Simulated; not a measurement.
Theory: DFT PBE, scalar-relativistic, plane waves, PAW. Several structures of Na2PbSe from a search were relaxed, and the powder pattern of one of them was computed from 10° to 70° in 2θ (λ = 1.5406 Å).

Cu Kα1 powder pattern (kinematic, no thermal factors).
```
2θ (°)  relative intensity
 18.36                  28
 20.15                  42
 26.08                  46
 27.39                  22
 33.18                 100
 37.22                  37
 40.96                  14
 41.81                   8
 42.68                  25
 45.23                   6
 46.83                  11
 49.20                  17
 53.66                  13
 56.53                  22
 57.20                   2
 57.90                  11
 59.96                   6
 60.61                   9
 61.28                   3
 63.31                   2
 64.56                  29
 66.53                   2
 69.64                  12
 69.67                  12
```

**Question.** Which structure gives it?
A. Space group P-3m1 (No. 164), trigonal, a = 4.612 Å, c = 6.401 Å. Na is surrounded by 3 Se at 2.89 Å, 3 Pb at 3.38 Å and 3 Na at 3.49 Å; Pb has 2 Se at 3.20 Å and 6 Na at 3.38 Å; Se has 6 Na at 2.89 Å and 2 Pb at 3.20 Å.
B. Space group P4/nmm (No. 129), tetragonal, a = 4.502 Å, c = 11.037 Å. Na on a site of symmetry 4mm has 1 Se at 2.82 Å, 4 Na at 3.50 Å, 1 Pb at 3.50 Å and 4 Pb at 3.79 Å; Pb has 4 Se at 3.28 Å, 5 Na at 3.50–3.55 Å and 4 Na at 3.79 Å; around Se lie 5 Na at 2.82–2.99 Å and 4 Pb at 3.28 Å; 1 more site not described.
C. Space group P6_3mc (No. 186), hexagonal, a = 4.596 Å, c = 13.161 Å. Na on its first site is surrounded by 3 Se at 3.00 Å, 3 Pb at 3.51 Å and 3 Na at 3.55 Å; around Pb lie 1 Se at 2.89 Å, 3 Na at 3.28 Å and 3 Na at 3.51 Å; Se is surrounded by 3 Na at 2.82 Å, 1 Pb at 2.89 Å and 3 Na at 3.00 Å; 1 more site not described.
D. Space group P4/mmm (No. 123), tetragonal, a = 4.828 Å, c = 4.404 Å. Na has 4 Pb at 3.27 Å, 4 Se at 3.27 Å and 4 Na at 3.41 Å; around Pb lie 8 Na at 3.27 Å and 4 Se at 3.41 Å; Se has 8 Na at 3.27 Å and 4 Pb at 3.41 Å.

**Answer.** D. Its strongest line, at 2θ = 33.18°, has d = λ/(2 sin θ) = 2.698 Å and is the (1 1 1) reflection of the conventional P4/mmm cell with a = 4.828 Å, c = 4.404 Å. The others have their strongest lines at 22.2° (P-3m1); 23.3° (P6_3mc); 32.4° (P4/nmm). In energy it lies 73 meV/atom above the lowest of those shown.

These are computed cells and needn't be stable.

Cost: 4 of the runs behind this (PBE cell relaxation; inputs of 4 to 8 atoms) took 4.4 to 14 min of wall time each, on one thread of Arm Neoverse N1. Launch command: `dft run input.yaml --threads 1 --pin off --max-ram 2560MiB --backend cpu --events-out ev --progress --plain --runs-dir out`. The hosts were shared, so the times are rough. The program was a development build.
